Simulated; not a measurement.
# SnBi2Te4: properties at the relaxed cell

An exercise on one series of results from a longer session: the logs are not shown, and one member is left open.

Method: DFT PBE, scalar-relativistic, plane waves, PAW.

1 further run of the same task is left out (set aside as unsound or not needed).

**The structure to begin with**

It takes space group R-3m (No. 166, trigonal). The conventional cell has a = 4.467 Å, b = 4.467 Å, c = 43.309 Å, α = 90.00°, β = 90.00°, γ = 120.00°. Sn (site symmetry -3m) is surrounded by 6 Te at 3.19 Å. Bi (site symmetry 3m) has 6 Te at 3.09 to 3.30 Å as nearest neighbours. Te (site symmetry 3m) is surrounded by 3 Bi at 3.09 Å. Te (site symmetry 3m) has 3 Sn at 3.19 Å and 3 Bi at 3.30 Å as nearest neighbours.

Structure file:

```cif
data_structure
_symmetry_space_group_name_H-M 'P 1'
_symmetry_Int_Tables_number 1
_cell_length_a 14.6650
_cell_length_b 14.6650
_cell_length_c 14.6650
_cell_angle_alpha 17.521
_cell_angle_beta 17.521
_cell_angle_gamma 17.521
_cell_volume 249.48
loop_
_atom_site_label
_atom_site_type_symbol
_atom_site_fract_x
_atom_site_fract_y
_atom_site_fract_z
_atom_site_occupancy
Sn1 Sn 0.00000 0.00000 0.00000 1
Bi1 Bi 0.57567 0.57567 0.57567 1
Bi2 Bi 0.42433 0.42433 0.42433 1
Te1 Te 0.86973 0.86973 0.86973 1
Te2 Te 0.71002 0.71002 0.71002 1
Te3 Te 0.28998 0.28998 0.28998 1
Te4 Te 0.13027 0.13027 0.13027 1
```

It goes back to an entry of the Materials Project.

This cell was relaxed beforehand with the same method: volume 35.64 Å³/atom, gap on the mesh 0.62 eV.

Set-up of the first run:

input.yaml

```yaml
crystal:
  lattice:
    - [2.2335262026, 1.2895269543, 14.4363913221]
    - [-2.2335262026, 1.2895269543, 14.4363913221]
    - [0.0, -2.5790539086, 14.4363913221]
  atoms:
    - { symbol: Sn, position: [0.0, 0.0, 0.0] }
    - { symbol: Bi, position: [0.5756692615, 0.5756692615, 0.5756692615] }
    - { symbol: Bi, position: [0.4243307385, 0.4243307385, 0.4243307385] }
    - { symbol: Te, position: [0.8697321283, 0.8697321283, 0.8697321283] }
    - { symbol: Te, position: [0.7100219458, 0.7100219458, 0.7100219458] }
    - { symbol: Te, position: [0.2899780542, 0.2899780542, 0.2899780542] }
    - { symbol: Te, position: [0.1302678717, 0.1302678717, 0.1302678717] }
basis:
  ecutwfc: 420
kpoints:
  mp_grid: { grid: [9, 9, 9] }
hamiltonian:
  xc: pbesol
scf:
  occupations: { method: gaussian, width: 0.02 }
output:
  forces: true
  stress: true
  eigenvalues: true
relax:
  adjacent_minimum: "off"
  f_tol: 0.005
  max_steps: 50
  cell: { stress_tol: 0.05 }
```

The run is started by

```
$ dft run input.yaml --threads 4 --pin off --max-ram 10240MiB --backend cpu --events-out ev --progress --plain --runs-dir out
```

Among the steps run: The cell under PBEsol; Relaxing with PBE+D3(BJ); Relaxing with LDA.

One of the session's tables, all rows but one given; the rest of the session is left out.

```
functional   a (Å)   b (Å)   c (Å)  volume (Å³/atom)  gap on the mesh (eV)
       PBE  14.665  14.665  14.665             35.64                  0.62
    PBEsol  13.971  13.971  13.971             32.88                  0.31
PBE+D3(BJ)       ?       ?       ?                 ?                     ?
       LDA  13.798  13.798  13.798             32.03                  0.26
```

Estimate the missing values for PBE+D3(BJ).

**Answer.** a (Å): 13.981; b (Å): 13.981; c (Å): 13.981; volume (Å³/atom): 33.03; gap on the mesh (eV): 0.35. In the column «a (Å)» it lies between PBEsol (13.971) and PBE (14.665).

The volumes rise in the order LDA, PBEsol, PBE+D3(BJ), PBE, over 11.3 %. Spin-orbit coupling is left out, which matters for the bands of Bi, Te. Near these geometries the D3 coefficients change with coordination, as the log warns; steps in energy, slope or pressure can stem from that.

To keep in mind: Warnings in the runs' records: relaxed geometry near dispersion switch.

Wall-clock times with 7 atoms in the input, where recorded: PBE cell relaxation, 2.5 min; LDA cell relaxation, 2.7 min; PBE+D3(BJ) cell relaxation, 2.9 min; PBEsol cell relaxation, 3.2 min. They ran on 4 threads of Arm Neoverse V1. Each time covers all that its run computed. The hosts were shared with other jobs. The program was a development build.
